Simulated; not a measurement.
**SrHfN2: the band gap up the ladder of functionals**

An exercise on one series of results from a longer session: the logs are not shown, and one member is left open.

The runs shown are made with an electronic-structure code. PAW datasets, plane waves. No spin polarisation. The prototype was imposed, so other structures may be more stable.

### Starting point

The cell was relaxed beforehand with r2SCAN.

Space group I4_1/amd (No. 141), tetragonal; conventional cell a = 4.866 Å, c = 9.790 Å, 14.49 Å³ an atom. Sr has 6 N at 2.45–2.74 Å; N has 3 Hf at 2.16–2.45 Å and 3 Sr at 2.45–2.74 Å; Hf has 6 N at 2.16–2.45 Å.

The structure in full:

```
Sr N Hf
1.0
    -2.43303    2.43303    4.89475
     2.43303   -2.43303    4.89475
     2.43303    2.43303   -4.89475
Sr N Hf
2 4 2
Direct
  0.75000 0.25000 0.50000
  0.00000 0.00000 0.00000
  0.47017 0.97017 0.50000
  0.72017 0.72017 0.00000
  0.02983 0.52983 0.50000
  0.27983 0.27983 0.00000
  0.25000 0.75000 0.50000
  0.50000 0.50000 0.00000
```

Set-up of the first run:

File input.yaml:

```yaml
crystal:
  lattice:
    - [-2.4330289711, 2.4330289711, 4.8947533288]
    - [2.4330289711, -2.4330289711, 4.8947533288]
    - [2.4330289711, 2.4330289711, -4.8947533288]
  atoms:
    - { symbol: Sr, position: [0.75, 0.25, 0.5] }
    - { symbol: "N", position: [0.4701691619, -0.0298308381, 0.5] }
    - { symbol: Sr, position: [0.0, 0.0, 0.0] }
    - { symbol: "N", position: [0.7201691619, 0.7201691619, 0.0] }
    - { symbol: Hf, position: [0.25, 0.75, 0.5] }
    - { symbol: "N", position: [0.0298308381, 0.5298308381, 0.5] }
    - { symbol: Hf, position: [0.5, 0.5, 0.0] }
    - { symbol: "N", position: [0.2798308381, 0.2798308381, 0.0] }
kpoints:
  mp_grid: { grid: [8, 8, 8] }
  band_path:
    path:
      - [[0.0, 0.0, 0.0], [0.0, 0.0, 0.5], [0.25, 0.25, 0.25], [0.0, 0.5, 0.0], [0.0, 0.0, 0.0], [0.5, 0.5, -0.5], [0.311769338216, 0.688230661784, -0.311769338216]]
      - [[-0.311769338216, 0.311769338216, 0.311769338216], [0.0, 0.0, 0.0]]
      - [[0.0, 0.0, 0.5], [-0.123538676432, 0.123538676432, 0.5]]
      - [[0.5, 0.5, -0.123538676432], [0.5, 0.5, -0.5]]
    npoints: 10
hamiltonian:
  xc: pbe
scf:
  occupations: { method: fermi_dirac, width: 0.02 }
  n_extra_bands: 6
output:
  forces: true
  stress: true
  eigenvalues: true
```

Among the steps run: PBE band path; r2SCAN at the same geometry; HSE06 at the same geometry; Single point with PBE+SOC.

One table of the session follows, with a row left open; its other results are not shown here.

```
  level  gap (eV)
    PBE     -0.03
 r2SCAN      0.32
  HSE06         ?
PBE+SOC     -0.02
```

**Question.** Estimate the row for HSE06.

**Answer.** gap (eV): 0.89. In the column «gap (eV)» it is the highest.

Meshes: PBE 8×8×8, r2SCAN 8×8×8, HSE06 4×4×4, PBE+SOC 8×8×8

What this shows: PBE finds no gap, while r2SCAN, HSE06 open one of up to 0.89 eV: the level of theory decides whether this is called a metal.

To keep in mind: Warnings in the runs' records: stress scf threshold loose, stress exchange threshold loose.
